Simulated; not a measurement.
Start of a relaxation of Co2Si:

```
Co Si
1.0
     3.95000    0.00000    0.00000
    -1.97500    3.42080    0.00000
     0.00000    0.00000    5.05000
Co Si
4 2
Direct
  0.00000 0.00000 0.50000
  0.00000 0.00000 0.00000
  0.33333 0.66667 0.75000
  0.66667 0.33333 0.25000
  0.66667 0.33333 0.75000
  0.33333 0.66667 0.25000
```

Theory: DFT PBE, scalar-relativistic, plane waves, PAW. Cutoff 420 eV, Gaussian smearing, Γ-centred meshes. Cell and atoms relax first on a coarse mesh, the cell is then made exact in the group found at 0.06 to 0.08 Å, and last on a converged mesh; the steps can't lower the symmetry of their start. Collinear spin, starting moments Co 3.0 (×4) μB; the moments died out early, so the last step has no spin.

A guess keeps its type if space group and coordination stay and the shape of the cell changes little (axis ratios within about 15 %, angles within 6°); the volume may change.

Question: Does it keep its structure type, or change into something else?

Answer: It keeps its type. The symmetry stays P6_3/mmc (No. 194). The end has the Ni2In type. The volume per atom shrinks by 6.1 %, from 11.4 to 10.7 Å³. The shortest distance goes from 2.28 Å (Co–Si) to 2.24 Å (Co–Si). The ratio c/a of the conventional cell changes by a factor of 0.98. Counting neighbours within 15 % of an atom's shortest distance, the start has Co 11/14, Si 11 and the end Co 11/14, Si 11.

Energies over the elements count from the elements' standard structures at the same level, with no fitted energy shifts.

Question: At what energy does it end?

Answer: −0.37 eV/atom.

The last run used a 12×12×6 mesh (in the run's order of axes) for its 6-atom cell and Gaussian smearing of 0.10 eV. Trial moments died out on the coarse mesh, so the last step has no spin; another magnetic start might hold. A structure relaxed within its symmetry needn't be a true minimum. Another cell of the same search, in Pnma, lies 77 meV/atom lower, so this cell isn't the stable form at this level.

In counts of neighbours, a slash parts the counts of unlike sites.

Timing: 3 of the runs behind this (PBE cell relaxation; inputs of 6 to 12 atoms) needed 43 s to 3.9 min of wall time each, on 1 to 4 threads of Arm Neoverse V2. Launch command of the longest: `dft run input.yaml --threads 4 --pin off --max-ram 10240MiB --backend cpu --events-out ev --progress --plain --runs-dir out`. The hosts were shared, and the program was a development build.
